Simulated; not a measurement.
The elements of this relaxed trial crystal are hidden behind letters.

```
lattice vectors (Å)
   4.4692    2.5803    3.7487
  -4.4692    2.5803    3.7487
   0.0000   -5.1606    3.7487
fractional positions
X 0.5042 0.0047 0.0047
X 0.0047 0.5042 0.0047
X 0.0047 0.0047 0.5042
Z 0.4820 0.4820 0.4820
Q 0.0349 0.5170 0.5170
Q 0.5170 0.0349 0.5170
Q 0.5170 0.5170 0.0349
Q 0.0194 0.0194 0.0194
```

Computed with DFT PBE, scalar-relativistic, plane waves, PAW. Plane waves to 420 eV, a 6×6×6 mesh through Γ for the 8-atom cell and 0.01 eV Gaussian smearing; no spin polarisation.

- Space group: R3m (No. 160)
- Conventional cell: a = 8.938 Å, c = 11.246 Å
- Volume per atom: 32.42 Å³
- Density: 6.01 g/cm³
- Energy over the elements: −0.228 eV/atom
- Gap on the 6×6×6 mesh of the 8-atom cell: 0.22 eV

Energies are uncorrected and count from the elements' standard states at the same level.

Q: X is a p-block element of period 5, Z is a p-block element of period 4 and Q is a p-block element of period 5. Which elements are they?

A: X = Sn, Z = Ge, Q = Te, so the formula is Sn3GeTe4. Density times volume gives a mean mass of 6.01 × 32.42/1.6605 = 117.3 u per atom, and this set has 117.4 u. Sn has 6 Te at 3.09–3.29 Å; Ge has 3 Te at 2.86 Å and 3 Te at 3.55 Å; Te on a site of symmetry m has 1 Ge at 2.86 Å, 4 Sn at 3.11–3.28 Å and 1 Ge at 3.55 Å; 1 more site not described. Other sets within the hints have nearly the same mass, so mass alone doesn't settle it; this one was computed.

Spin–orbit coupling, which can matter for Te, is left out. Kohn–Sham gaps at this level usually fall short of measured ones. The missing spin–orbit coupling can work the other way here. Symmetry constrained the relaxation, so the result can be a saddle point.

Wall time of the runs with 8 atoms in the input, where recorded: PBE single point, 21 s; PBE cell relaxation (3 runs), 2.1 to 9.1 min each. They ran on one thread of Intel Xeon at 2.5 GHz (Skylake/Cascade Lake). Launch command: `dft run input.yaml --threads 1 --pin off --max-ram 2560MiB --backend cpu --events-out ev --progress --plain --runs-dir out`. This isn't a like-for-like benchmark. The hosts were shared with other jobs. The program was a development build.
